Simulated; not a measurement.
A free-standing sheet of 3 atoms a cell, a = 3.680 Å, b = 3.680 Å, 3.52 Å between its outer atoms.

Method: DFT PBE+D3(BJ), scalar-relativistic, plane waves, PAW. Cutoff 420 eV; k points 15×15×1 on the computed 3-atom cell (Γ-centred); Gaussian smearing, width 0.10 eV; no spin polarisation. The sheet is isolated along c (Coulomb cut-off).

Path Γ–M–K–Γ, 16 steps a segment; levels in eV from the Fermi level, bands counted among those of the PAW valence electrons:

```csv
k (1/Å),point,band 18,band 19,band 20,band 21,band 22,band 23
0.000,Γ,-1.68,-1.40,-1.40,0.39,0.45,0.45
0.062,,-1.75,-1.40,-1.35,0.35,0.41,0.42
0.123,,-1.90,-1.39,-1.26,0.17,0.32,0.40
0.185,,-2.06,-1.39,-1.18,-0.14,0.19,0.38
0.246,,-2.25,-1.38,-1.13,-0.53,0.05,0.36
0.308,,-2.45,-1.38,-1.17,-0.92,-0.09,0.32
0.370,,-2.66,-1.53,-1.39,-1.05,-0.22,0.26
0.431,,-2.89,-1.99,-1.41,-1.12,-0.32,0.18
0.493,,-3.12,-2.45,-1.44,-1.21,-0.41,0.10
0.554,,-3.36,-2.85,-1.48,-1.32,-0.47,0.02
0.616,,-3.46,-3.06,-1.54,-1.44,-0.51,-0.05
0.678,,-3.63,-2.99,-1.59,-1.57,-0.54,-0.11
0.739,,-3.83,-2.84,-1.68,-1.65,-0.56,-0.15
0.801,,-4.00,-2.68,-1.77,-1.70,-0.57,-0.19
0.863,,-4.12,-2.56,-1.84,-1.73,-0.58,-0.22
0.924,,-4.20,-2.47,-1.88,-1.75,-0.58,-0.23
0.986,M,-4.23,-2.44,-1.90,-1.76,-0.58,-0.24
1.021,,-4.23,-2.44,-1.90,-1.76,-0.67,-0.17
1.057,,-4.22,-2.44,-1.92,-1.78,-0.84,-0.05
1.093,,-4.20,-2.43,-1.95,-1.80,-1.04,0.07
1.128,,-4.18,-2.42,-1.99,-1.82,-1.25,0.19
1.164,,-4.16,-2.42,-2.04,-1.85,-1.47,0.30
1.199,,-4.13,-2.43,-2.11,-1.88,-1.68,0.40
1.235,,-4.09,-2.46,-2.19,-1.91,-1.87,0.49
1.270,,-4.05,-2.54,-2.29,-2.00,-1.94,0.58
1.306,,-4.01,-2.68,-2.39,-2.07,-1.97,0.66
1.341,,-3.96,-2.86,-2.49,-2.09,-1.99,0.74
1.377,,-3.92,-3.06,-2.60,-2.09,-2.01,0.82
1.413,,-3.88,-3.25,-2.70,-2.08,-2.03,0.90
1.448,,-3.84,-3.43,-2.78,-2.07,-2.04,0.98
1.484,,-3.81,-3.60,-2.85,-2.06,-2.05,1.06
1.519,,-3.80,-3.73,-2.89,-2.06,-2.05,1.13
1.555,K,-3.80,-3.80,-2.91,-2.05,-2.05,1.18
1.626,,-3.84,-3.60,-2.85,-2.08,-2.03,1.12
1.697,,-3.88,-3.32,-2.73,-2.16,-1.97,1.05
1.768,,-3.90,-3.03,-2.56,-2.28,-1.89,0.99
1.839,,-3.87,-2.76,-2.41,-2.38,-1.76,0.92
1.911,,-3.78,-2.72,-2.34,-2.20,-1.60,0.82
1.982,,-3.65,-2.89,-2.09,-2.00,-1.41,0.72
2.053,,-3.43,-2.98,-1.84,-1.80,-1.21,0.62
2.124,,-3.27,-2.74,-1.64,-1.60,-1.01,0.54
2.195,,-3.05,-2.32,-1.48,-1.40,-0.82,0.48
2.266,,-2.82,-1.86,-1.35,-1.23,-0.63,0.44
2.338,,-2.59,-1.52,-1.13,-1.13,-0.42,0.42
2.409,,-2.36,-1.41,-1.11,-0.71,-0.20,0.41
2.480,,-2.15,-1.39,-1.15,-0.26,0.03,0.41
2.551,,-1.95,-1.39,-1.23,0.11,0.24,0.41
2.622,,-1.77,-1.40,-1.33,0.34,0.39,0.42
2.693,Γ,-1.68,-1.40,-1.40,0.39,0.45,0.45
```

The band gap on the sampled k points is none (metal) and the work function is 4.72 eV.

Task: It is made of Te and Ti. What are its formula and structure?

Result: TiTe₂.

```xyz
3
Lattice="3.6798 0.0000 0.0000 -1.8399 3.1868 0.0000 0.0000 0.0000 32.0000" Properties=species:S:1:pos:R:3 pbc="T T F"
Ti    0.0000    0.0000   16.0000
Te    0.0000    2.1245   17.7620
Te    1.8399    1.0623   14.2380
```

Other structures weren't ruled out.

Spin-orbit coupling is left out, which matters for the bands of heavy elements.

Timing: the PBE+D3(BJ) single point behind this (3 atoms in its input) took 67 s on one thread (processor not recorded). The program was a development build.
